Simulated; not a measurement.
input.yaml

```yaml
crystal:
  lattice:
    - [-2.1125, 2.1125, 2.1125]
    - [2.1125, -2.1125, 2.1125]
    - [2.1125, 2.1125, -2.1125]
  atoms:
    - { symbol: Na, position: [0.0, 0.0, 0.0] }
hamiltonian:
  xc: r2scan
  pseudopotentials:
    kind: paw
    paw:
      Na: "pseudopotentials/Na.paw"
basis:
  ecutwfc: 500
  fft_grid_basis: typed
kpoints:
  mp_grid: { grid: [11, 11, 11], shift: [0, 0, 0] }
magnetization:
  spin_polarized: false
scf:
  occupations: { method: methfessel_paxton, width: 0.2 }
  lower_state_search: "off"
output:
  stress: true
```

Output

```
Engine: dft, aarch64-unknown-linux-gnu
Pseudopotentials: kind: paw
Pseudopotential: Na, paw, valence charge 9, recommended cutoff 500 eV (meta_gga) 
Functional definition: r2SCAN
  parameter k0 = 0.174
  parameter k1 = 0.065
  parameter a1 = 4.9479
  exchange = r2scan_x(k0 = k0, k1 = k1, a1 = a1)
  correlation = r2scan_c
Crystal: 1 atoms, lattice volume = 37.709 Å³
Basis set: ecut = 500 eV, 959 PW (Γ), exchange–correlation on 108×108×108 points (64 copies of the dense FFT grid, shifted against one another)
Bands: 9, of which v1, the nominal top of the filled ones, is band 5 counted from 1 (4 counted from 0)
Symmetry: 48 space group operations
Space group: Im-3m (ITA 229), of the structure as read, at distance tolerance 3.4e-5 Å
k-points: 56 of 1331
Non-local potential: Na, projectors of the file, l = 0: 3, l = 1: 2, l = 2: 1
PAW form: soft (Blöchl's): semilocal exchange-correlation on the pseudo side does not see the compensation charge
PAW frozen core: Na, regenerated for the run's functional (the file was generated under x = pbe(κ = 0.804, μ = 0.2195149727645171), c = pbe(β = 0.06672455060314922))
PAW one-centre angular grid: Na, 302 points (default); XC on 339 of its mesh's 2595 points in the sphere
Initial density: superposition of atomic densities (neutral atoms: chi_scale 0, normalization atom), corrected by the library's trained network
Initial wavefunctions: pseudopotential atomic-orbital guess
Functional: x = r2scan, c = r2scan; τ floored in thin density (d = 2e-4 eV/Å³)
SCF iter   1: F=—  HF=-1488.622239 eV  |F-HF|=—  |Δ(HF+E_count)|=         —  Δρ=7.20e-3  dr2=8.68e-3  dr2_τ=1.20e-4  ethr=1.77e-3  ⟨swp⟩=5.0  Hψ=3074  notcnv=0
SCF iter   2: F=—  HF=-1488.616905 eV  |F-HF|=—  |Δ(HF+E_count)|=   5.33e-3  S|Δr|=    0.00e0  Δρ=1.45e-3  dr2=3.96e-4  dr2_τ=2.21e-4  ethr=9.65e-5  ⟨swp⟩=2.0  Hψ=1211  notcnv=0
SCF iter   3: F=—  HF=-1488.617239 eV  |F-HF|=—  |Δ(HF+E_count)|=   3.34e-4  S|Δr|=    0.00e0  Δρ=4.22e-4  dr2=3.07e-5  dr2_τ=8.19e-6  ethr=4.40e-6  ⟨swp⟩=2.0  Hψ=742  notcnv=0
SCF iter   4: F=—  HF=-1488.617298 eV  |F-HF|=—  |Δ(HF+E_count)|=   5.93e-5  S|Δr|=    0.00e0  Δρ=1.39e-5  dr2=6.09e-8  dr2_τ=7.94e-9  ethr=1.11e-9  ⟨swp⟩=3.1  Hψ=1961  notcnv=0
SCF iter   5: F=-1488.617298 eV  HF=-1488.617298 eV  |F-HF|=1.21e-9  |Δ(HF+E_count)|=   2.15e-8  S|Δr|=    0.00e0  Δρ=1.80e-6  dr2=3.61e-10  dr2_τ=2.05e-10  ethr=6.77e-10  ⟨swp⟩=2.0  Hψ=1730  notcnv=0
SCF 1 converged in 5 iterations: F = -1488.617298 eV  dr2 = 3.61e-10
SCF converged after 5 iterations
Stability not checked: this state was not tested for a lower state beside it, because cold or Methfessel-Paxton smearing, or corrected tetrahedra, fill the levels in a way that the test cannot read (fill_not_monotonic; see scf.lower_state_search)
Free energy (F): -1488.617298 eV
Harris-Foulkes:  -1488.617298 eV  (|F-HF|=1.21e-9)
Internal energy: -1488.618471 eV  (E = F + TS)
E sigma→0 (E₀):  -1488.617592 eV
Entropy (-TS):   0.001173 eV (1.173 meV/atom)
Fermi energy:    1.730690 eV
--- Per-component energies (eV) ---
  E_band       = -252.857168
  E_kinetic    = 120.101743
  E_local      = -1450.576391  (includes V_loc(G=0)·N_el)
  E_nonlocal   = 115.896631
  E_hartree    = 531.792062
  E_xc         = -35.723051
  E_vxc        = -53.762331  (∫ρ·V_xc dr)
  E_paw        = -267.752144  (= ΣΔE_a)
  E_vpaw       = -52.945391  (= ΣTr[D̂ρ^β])
  E_aug_tail   = -0.000001  (compensation charges beyond the density's cutoff)
  E_vtau       = 4.844915  (kinetic-family band-sum trace: ∫τ·v_τ [+ j·A + Jᵃ·Aᵃ] dr)
  E_ewald      = -502.331052
  E_core_change = -0.026267  (= ΣΔE_core)
  E_smearing   = 0.001173  (= −TS)
  E_closure    = -0.000000  (closes the sum)
  Σ components = -1488.617298   (vs F -1488.617298, Δ=0.00e0)
--- Stress (GPa, compression-positive) ---
       -0.021814      -0.000000       0.000000
        0.000000      -0.021814       0.000000
        0.000000      -0.000000      -0.021814
  P = ⅓ Tr σ = -0.0218 GPa (-0.218 kbar)
```

Command:

```sh
dft run input.yaml --threads 2 --pin off --max-ram 5120MiB --backend cpu --events-out ev --progress --plain --runs-dir out
```

On 2 threads of Arm Neoverse V2 (shared host) this took about 1.2 s of wall time and 2.2 s of CPU time, with 0.35 GiB at the peak.
